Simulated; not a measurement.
This is a relaxation of cell and atoms with a PAW code on InGa3N4, ordered on the zincblende lattice (P-4m2) with 8 atoms a cell; the level of theory is r2SCAN. The starting cell comes from a relaxation with PBE.

```yaml
crystal:
  lattice:
    - [3.2942477179, 0.0, 0.0]
    - [0.0, 3.2942477179, 0.0]
    - [0.0, 0.0, 9.3970469597]
  atoms:
    - { symbol: Ga, position: [0.0, 0.0, 0.7640291012] }
    - { symbol: "N", position: [0.0, 0.5, 0.8821490181] }
    - { symbol: Ga, position: [0.5, 0.5, 0.0] }
    - { symbol: "N", position: [0.5, 0.0, 0.1178509819] }
    - { symbol: Ga, position: [0.0, 0.0, 0.2359708988] }
    - { symbol: "N", position: [0.0, 0.5, 0.3525820957] }
    - { symbol: In, position: [0.5, 0.5, 0.5] }
    - { symbol: "N", position: [0.5, 0.0, 0.6474179043] }
kpoints:
  mp_grid: { grid: [8, 8, 4] }
hamiltonian:
  xc: r2scan
scf:
  occupations: { method: fermi_dirac, width: 0.02 }
relax:
  f_tol: 0.005
  cell: {}
output:
  write_density: true
  write_potential: true
  elf: true
  volumetric_format: npy
```

The trajectory has 5 recorded frames, each with fractional positions and then forces in eV/Å along x, y and z. Some frames, the last among them, repeat a geometry solved again on a basis re-selected at its cell; pressure is positive in compression.

Step 1: energy 0.0 meV/atom from step 1, largest force component 0.028 eV/Å, pressure -5.45 GPa; a = 3.294 Å, b = 3.294 Å, c = 9.397 Å, α = 90.00°, β = 90.00°, γ = 90.00°
```
Ga 0.0000 0.0000 0.7640     0.000   0.000   0.028
N  0.0000 0.5000 0.8821     0.000   0.000  -0.001
Ga 0.5000 0.5000 0.0000     0.000   0.000   0.000
N  0.5000 0.0000 0.1179     0.000   0.000   0.001
Ga 0.0000 0.0000 0.2360     0.000   0.000  -0.028
N  0.0000 0.5000 0.3526     0.000   0.000  -0.024
In 0.5000 0.5000 0.5000     0.000   0.000   0.000
N  0.5000 0.0000 0.6474     0.000   0.000   0.024
```

Step 2: energy -6.6 meV/atom from step 1, largest force component 0.167 eV/Å, pressure -1.36 GPa; a = 3.268 Å, b = 3.268 Å, c = 9.318 Å, α = 90.00°, β = 90.00°, γ = 90.00°
```
Ga 0.0000 0.0000 0.7637     0.000   0.000   0.030
N  0.0000 0.5000 0.8820     0.000   0.000  -0.003
Ga 0.5000 0.5000 0.0000     0.000   0.000   0.000
N  0.5000 0.0000 0.1180     0.000   0.000   0.003
Ga 0.0000 0.0000 0.2363     0.000   0.000  -0.030
N  0.0000 0.5000 0.3533     0.000   0.000  -0.167
In 0.5000 0.5000 0.5000     0.000   0.000   0.000
N  0.5000 0.0000 0.6467     0.000   0.000   0.167
```

Step 3: energy -7.4 meV/atom from step 1, largest force component 0.034 eV/Å, pressure +0.08 GPa; a = 3.257 Å, b = 3.257 Å, c = 9.303 Å, α = 90.00°, β = 90.00°, γ = 90.00°
```
Ga 0.0000 0.0000 0.7647     0.000   0.000  -0.034
N  0.0000 0.5000 0.8825     0.000   0.000   0.002
Ga 0.5000 0.5000 0.0000     0.000   0.000   0.000
N  0.5000 0.0000 0.1175     0.000   0.000  -0.002
Ga 0.0000 0.0000 0.2353     0.000   0.000   0.034
N  0.0000 0.5000 0.3520     0.000   0.000  -0.012
In 0.5000 0.5000 0.5000     0.000   0.000   0.000
N  0.5000 0.0000 0.6480     0.000   0.000   0.012
```

Step 4: energy -7.4 meV/atom from step 1, largest force component 0.002 eV/Å, pressure +0.01 GPa; a = 3.258 Å, b = 3.258 Å, c = 9.301 Å, α = 90.00°, β = 90.00°, γ = 90.00°
```
Ga 0.0000 0.0000 0.7645     0.000   0.000   0.000
N  0.0000 0.5000 0.8824     0.000   0.000   0.000
Ga 0.5000 0.5000 0.0000     0.000   0.000   0.000
N  0.5000 0.0000 0.1176     0.000   0.000   0.000
Ga 0.0000 0.0000 0.2355     0.000   0.000   0.000
N  0.0000 0.5000 0.3520     0.000   0.000  -0.002
In 0.5000 0.5000 0.5000     0.000   0.000   0.000
N  0.5000 0.0000 0.6480     0.000   0.000   0.002
```

Step 5: energy -7.2 meV/atom from step 1, largest force component 0.002 eV/Å, pressure 0.00 GPa; a = 3.258 Å, b = 3.258 Å, c = 9.301 Å, α = 90.00°, β = 90.00°, γ = 90.00°
```
Ga 0.0000 0.0000 0.7645     0.000   0.000   0.000
N  0.0000 0.5000 0.8824     0.000   0.000   0.000
Ga 0.5000 0.5000 0.0000     0.000   0.000   0.000
N  0.5000 0.0000 0.1176     0.000   0.000   0.000
Ga 0.0000 0.0000 0.2355     0.000   0.000   0.000
N  0.0000 0.5000 0.3520     0.000   0.000  -0.002
In 0.5000 0.5000 0.5000     0.000   0.000   0.000
N  0.5000 0.0000 0.6480     0.000   0.000   0.002
```

The walk took 4 steps, besides SCFs solved again on a fresh basis, and changed the volume by -3.2 %. The last SCF, on a fresh basis, lies 7.2 meV an atom below the first. At the end: the symmetry is P-4m2 (No. 115, tetragonal); a = 3.258 Å, c = 9.301 Å in the conventional setting, 12.34 Å³ an atom. Ga is surrounded by 4 N at 1.96 Å; N is surrounded by 4 Ga at 1.96 Å; N is surrounded by 2 Ga at 1.96 Å and 2 In at 2.13 Å; In is surrounded by 4 N at 2.13 Å.

Run as `dft run input.yaml --threads 4 --pin off --max-ram 6451MiB --backend cpu --events-out ev --progress --plain --runs-dir out`. It took 57 s on 4 threads of Arm Neoverse V1, on a shared host; peak host memory 0.68 GiB.

These are computed values for a spin-unpolarised cell that may be hypothetical; none is a measurement.
